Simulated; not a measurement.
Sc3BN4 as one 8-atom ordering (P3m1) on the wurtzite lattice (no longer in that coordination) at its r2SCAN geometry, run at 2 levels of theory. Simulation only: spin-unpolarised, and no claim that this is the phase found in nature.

The r2SCAN input:
```yaml
crystal:
  lattice:
    - [3.3877187469, 0.0, 0.0]
    - [-1.6938593734, 2.9338504957, 0.0]
    - [0.0, 0.0, 10.0908472081]
  atoms:
    - { symbol: B, position: [0.3333333333, 0.6666666667, 0.0222224806] }
    - { symbol: Sc, position: [0.3333333333, 0.6666666667, 0.4894999732] }
    - { symbol: Sc, position: [0.6666666667, 0.3333333333, 0.2137455453] }
    - { symbol: Sc, position: [0.6666666667, 0.3333333333, 0.7660777388] }
    - { symbol: "N", position: [0.3333333333, 0.6666666667, 0.1628560514] }
    - { symbol: "N", position: [0.3333333333, 0.6666666667, 0.6969516159] }
    - { symbol: "N", position: [0.6666666667, 0.3333333333, 0.4225837914] }
    - { symbol: "N", position: [0.6666666667, 0.3333333333, 0.9760628034] }
kpoints:
  mp_grid: { grid: [12, 12, 4] }
  band_path:
    path:
      - [0.0, 0.0, 0.0]
      - [0.5, 0.0, 0.0]
      - [0.3333333333, 0.3333333333, 0.0]
      - [0.0, 0.0, 0.5]
      - [0.5, 0.0, 0.5]
      - [0.3333333333, 0.3333333333, 0.5]
    npoints: 1
hamiltonian:
  xc: r2scan
scf:
  occupations: { method: fixed }
  n_extra_bands: 6
output:
  forces: true
  stress: true
  eigenvalues: true
  write_density: true
  write_potential: true
  elf: true
  volumetric_format: npy
```

Main results, then, where recorded, the levels near the gap in eV from the Fermi energy (columns number the bands from 0), one row a point of the path (Γ, M, K, A, L, H):
```
Crystal: 8 atoms, lattice volume = 100.294 Å³
Symmetry: 6 space group operations
Space group: P3m1 (ITA 156)
```
```
Basis set: ecut = 500 eV, 2557 PW (Γ)
Bands: 34, of which v1, the nominal top of the filled ones, is band 28 counted from 1 (27 counted from 0)
k-points: 69 of 576 (time reversal used)
Free energy (F): -8128.106967 eV
Fermi energy:    7.983943 eV
--- Forces (eV/Å), atoms counted from 1 ---
  atom   1  B       0.00000      0.00000      0.00026
  atom   2  Sc      0.00000      0.00000      0.00022
  atom   3  Sc      0.00000      0.00000      0.00064
  atom   4  Sc      0.00000      0.00000    -0.00134
  atom   5  N       0.00000      0.00000    -0.00041
  atom   6  N       0.00000      0.00000      0.00142
  atom   7  N       0.00000      0.00000    -0.00054
  atom   8  N       0.00000      0.00000    -0.00008
--- Stress (GPa, compression-positive) ---
        0.002056       0.000000       0.000000
        0.000000       0.002056       0.000000
        0.000000       0.000000      -0.011671
  P = ⅓ Tr σ = -0.0025 GPa (-0.025 kbar)
```
```tsv
band_25	band_26	band_27	band_28	band_29	band_30
-0.468	-0.329	-0.329	2.090	4.897	4.897
-0.281	-0.171	-0.080	3.688	3.776	4.726
-0.389	-0.352	-0.135	3.401	3.727	4.109
-0.683	-0.329	-0.329	2.166	5.077	5.077
-0.366	-0.159	-0.032	3.522	4.239	4.437
-0.617	-0.519	0.000	3.407	3.713	4.110
```

The r2SCAN gap is indirect, 2.09 eV (H to Γ), below the direct gap of 2.42 eV at Γ.

Q: Another run on the same cell gave
```
Basis set: ecut = 420 eV, 1953 PW (Γ)
Bands: 34, of which v1, the nominal top of the filled ones, is band 28 counted from 1 (27 counted from 0)
k-points: 14 of 72 (time reversal used)
hybrid outer 1: dexx = +8.221e-2 eV, tail = 1.15e-4 eV
hybrid outer 2: dexx = +3.765e-6 eV, tail = 5.48e-8 eV, Δε = 4.01e-3 eV, ΔF = 1.10e-2 eV/Å
hybrid outer 3: dexx = +4.955e-9 eV, tail = 2.29e-9 eV, Δε = 7.85e-5 eV, ΔF = 5.56e-5 eV/Å
Free energy (F): -8109.889237 eV
Fermi energy:    7.107406 eV
--- Forces (eV/Å), atoms counted from 1 ---
  atom   1  B       0.00000      0.00000      0.02258
  atom   2  Sc      0.00000      0.00000      0.00537
  atom   3  Sc      0.00000      0.00000    -0.09055
  atom   4  Sc      0.00000      0.00000    -0.02901
  atom   5  N       0.00000      0.00000      0.01939
  atom   6  N       0.00000      0.00000      0.03994
  atom   7  N       0.00000      0.00000      0.00267
  atom   8  N       0.00000      0.00000      0.02959
--- Stress (GPa, compression-positive) ---
       -1.461442       0.000000       0.000000
        0.000000      -1.461442       0.000000
        0.000000       0.000000      -1.131712
  P = ⅓ Tr σ = -1.3515 GPa (-13.515 kbar)
```
```tsv
band_25	band_26	band_27	band_28	band_29	band_30
-0.608	-0.180	-0.180	3.558	6.763	6.792
-0.332	-0.283	-0.028	5.263	5.342	6.412
-0.443	-0.429	-0.202	5.029	5.359	5.726
-0.852	-0.181	-0.181	3.635	6.727	6.990
-0.388	-0.247	0.000	5.064	5.885	6.041
-0.702	-0.594	-0.045	5.040	5.328	5.742
```
Which level of theory and mesh gave it?

A: It is PBE0, judged by the exchange loop and the size of the gap (a near hybrid could fit too), on 6×6×2; the blocks that differ from the first input, but for the band path:
```yaml
kpoints:
  mp_grid: { grid: [6, 6, 2] }
hamiltonian:
  xc: pbe0
```
PBE0 gives an indirect gap of 3.56 eV, from L to Γ; the least direct gap is 3.74 eV at Γ. With the atoms held, the mean pressure is -1.4 GPa (compression positive). The stress of a hybrid is loosely converged here.

The hybrids run on coarser meshes, which limits their stresses and small splittings of levels.

Totals of different functionals can't be compared.

The meshes of the hybrids are coarse, so their gaps aren't converged to the digits shown.

Wall time of the runs with 8 atoms in the input: PBE band structure, 3 s; r2SCAN single point, 5.4 s; PBE relaxation, 12 s; r2SCAN relaxation, 17 s; PBE0 single point, 39 s. They ran on 4 threads of AMD EPYC 9B45 (Zen 5). Launch command: `dft run input.yaml --threads 4 --pin off --max-ram 6451MiB --backend cpu --events-out ev --progress --plain --runs-dir out`. This isn't a like-for-like benchmark. The hosts were shared, so the times are rough. The program was a development build.
